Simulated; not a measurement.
An input:

```yaml
crystal:
  lattice:
    - [8.4072025042, 0.0, 0.0]
    - [-4.2036012521, 7.2808509434, 0.0]
    - [0.0, 0.0, 5.1499543005]
  atoms:
    - { symbol: Hg, position: [1.0, 1.0, 0.0] }
    - { symbol: Hg, position: [0.3333333333, 0.6666666667, 0.5] }
    - { symbol: Hg, position: [0.6666666667, 0.3333333333, 0.5] }
hamiltonian:
  xc: rpbe
  pseudopotentials:
    kind: paw
    paw:
      Hg: "pseudopotentials/Hg.paw"
basis:
  ecutwfc: 420
  fft_grid_basis: typed
kpoints:
  mp_grid: { grid: [6, 6, 8], shift: [0, 0, 0] }
magnetization:
  spin_polarized: false
scf:
  occupations: { method: fermi_dirac, width: 0.1 }
```

Output

```
Engine: dft, aarch64-unknown-linux-gnu
Pseudopotentials: kind: paw
Pseudopotential: Hg, paw, valence charge 20, recommended cutoff 420 eV (normal) 
Functional definition: RPBE
  parameter kappa = 0.804
  parameter beta = 0.06672455060314922
  exchange = rpbe_x(kappa = kappa, mu = beta*pi^2/3)
  correlation = pbe_c(beta = beta)
Crystal: 3 atoms, lattice volume = 315.237 Å³
Basis set: ecut = 420 eV, 6203 PW (Γ)
Bands: 35, of which v1, the nominal top of the filled ones, is band 30 counted from 1 (29 counted from 0)
Symmetry: 24 space group operations
Space group: P6/mmm (ITA 191), of the structure as read, at distance tolerance 6.8e-5 Å
k-points: 35 of 288
Non-local potential: Hg, projectors of the file, l = 0: 3, l = 1: 2, l = 2: 2, l = 3: 1
PAW form: soft (Blöchl's): semilocal exchange-correlation on the pseudo side does not see the compensation charge
PAW frozen core: Hg, regenerated for the run's functional, and the local potential with it (the file was generated under x = pbe(κ = 0.804, μ = 0.2195149727645171), c = pbe(β = 0.06672455060314922))
PAW one-centre angular grid: Hg, 590 points (default); XC on 64 Gauss nodes
Initial density: superposition of atomic densities (neutral atoms: chi_scale 0, normalization atom), corrected by the library's trained network
Initial wavefunctions: pseudopotential atomic-orbital guess
Functional: x = rpbe, c = pbe(β = 0.06672455060314922)
SCF iter   1: F=—  HF=-41484.952143 eV  |F-HF|=—  |Δ(HF+E_count)|=         —  Δρ=9.47e-4  dr2=3.81e-3  ethr=1.77e-3  ⟨swp⟩=5.5  Hψ=4497  notcnv=0
SCF iter   2: F=—  HF=-41484.952095 eV  |F-HF|=—  |Δ(HF+E_count)|=   4.79e-5  Δρ=3.01e-4  dr2=3.73e-4  ethr=6.36e-6  ⟨swp⟩=2.0  Hψ=2134  notcnv=0
SCF iter   3: F=—  HF=-41484.952012 eV  |F-HF|=—  |Δ(HF+E_count)|=   8.30e-5  Δρ=1.25e-4  dr2=6.11e-5  ethr=6.22e-7  ⟨swp⟩=2.0  Hψ=1842  notcnv=0
SCF iter   4: F=—  HF=-41484.951845 eV  |F-HF|=—  |Δ(HF+E_count)|=   1.67e-4  Δρ=2.36e-5  dr2=2.96e-6  ethr=1.02e-7  ⟨swp⟩=2.0  Hψ=1855  notcnv=0
SCF iter   5: F=—  HF=-41484.951846 eV  |F-HF|=—  |Δ(HF+E_count)|=   4.13e-7  Δρ=8.45e-6  dr2=2.07e-7  ethr=4.93e-9  ⟨swp⟩=2.0  Hψ=1855  notcnv=0
SCF iter   6: F=-41484.951846 eV  HF=-41484.951846 eV  |F-HF|=1.27e-8  |Δ(HF+E_count)|=   1.26e-7  Δρ=1.56e-6  dr2=1.49e-8  ethr=1.67e-10  ⟨swp⟩=3.0  Hψ=2912  notcnv=0
SCF 1 converged in 6 iterations: F = -41484.951846 eV  dr2 = 1.49e-8
SCF converged after 6 iterations
Free energy (F): -41484.951846 eV
Harris-Foulkes:  -41484.951846 eV  (|F-HF|=1.27e-8)
Internal energy: -41484.951846 eV  (E = F + TS)
E sigma→0 (E₀):  -41484.951846 eV
Fermi energy:    -0.000118 eV
--- Per-component energies (eV) ---
  E_band       = -1982.346288
  E_kinetic    = 1817.362815
  E_local      = -13495.080310  (includes V_loc(G=0)·N_el)
  E_nonlocal   = 216.954863
  E_hartree    = 5799.905858
  E_xc         = -661.541305
  E_vxc        = -783.519106  (∫ρ·V_xc dr)
  E_paw        = -29883.158771  (= ΣΔE_a)
  E_vpaw       = -1337.891094  (= ΣTr[D̂ρ^β])
  E_aug_tail   = 0.002841  (compensation charges beyond the density's cutoff)
  E_ewald      = -5279.225655
  E_core_change = -0.172181  (= ΣΔE_core)
  E_smearing   = -0.000000  (= −TS)
  E_closure    = 0.000000  (closes the sum)
  Σ components = -41484.951846   (vs F -41484.951846, Δ=0.00e0)
```

The run behind this (3 atoms in its input) took 5.7 s (wall time) on 2 threads of Arm Neoverse V1. The host was shared, so the time is rough. The program was a development build.
